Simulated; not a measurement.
**CdO: phonons across the zone**

All numbers below come from DFT PBE, scalar-relativistic, plane waves, PAW. Cutoff 420 eV, 12×12×10 k-points (Γ-centred), Fermi-Dirac smearing of 0.15 eV. No spin polarisation. Phonons by linear response, acoustic sum rule imposed.

Equilibrium structure at this level:
```xyz
4
Lattice="3.9030 0.0000 0.0000 -1.9515 3.3801 0.0000 0.0000 0.0000 4.8256" Properties=species:S:1:pos:R:3 pbc="T T T"
Cd    0.0000    2.2534    1.2064
Cd    1.9515    1.1267    3.6192
O     1.9515    1.1267    1.2064
O     0.0000    2.2534    3.6192
```

The structure comes from a generated guess, relaxed at this level; another structure or a mixture of phases may lie lower. In a metal, frequencies and elastic constants depend on the k mesh and the smearing, soft modes and shear constants most. The q mesh is coarse, so values between its points are rough. A semilocal functional can close a gap that the real compound has.

Force constants from linear response on a 2×2×2 q mesh.

(1) Is the structure dynamically stable on this mesh?

(2) Give the frequencies (cm⁻¹; i marks imaginary ones) at the irreducible q points, in fractions of the reciprocal vectors.

Answers

(1) Yes, on this mesh: no mode is imaginary.

(2)
```tsv
q	star	frequencies
0.000 0.000 0.000	1	0 0 0 91 91 136 190 322 322 337 353 353
0.000 0.000 -0.500	1	68 68 68 68 129 129 337 337 337 337 346 346
0.000 -0.500 0.000	3	39 84 108 113 144 162 248 296 336 386 407 423
0.000 -0.500 -0.500	3	85 85 95 95 177 177 216 216 363 363 426 426
```

Timing: the PBE phonon run behind this needed 8.7 min of wall time on one thread of Intel Xeon 6975P-C (Granite Rapids), with a peak memory of 1.5 GiB. The command was `dft run input.yaml --threads 1 --pin off --max-ram 2560MiB --backend cpu --events-out ev --progress --plain --runs-dir out`. The host was shared with other jobs. The program was a development build.
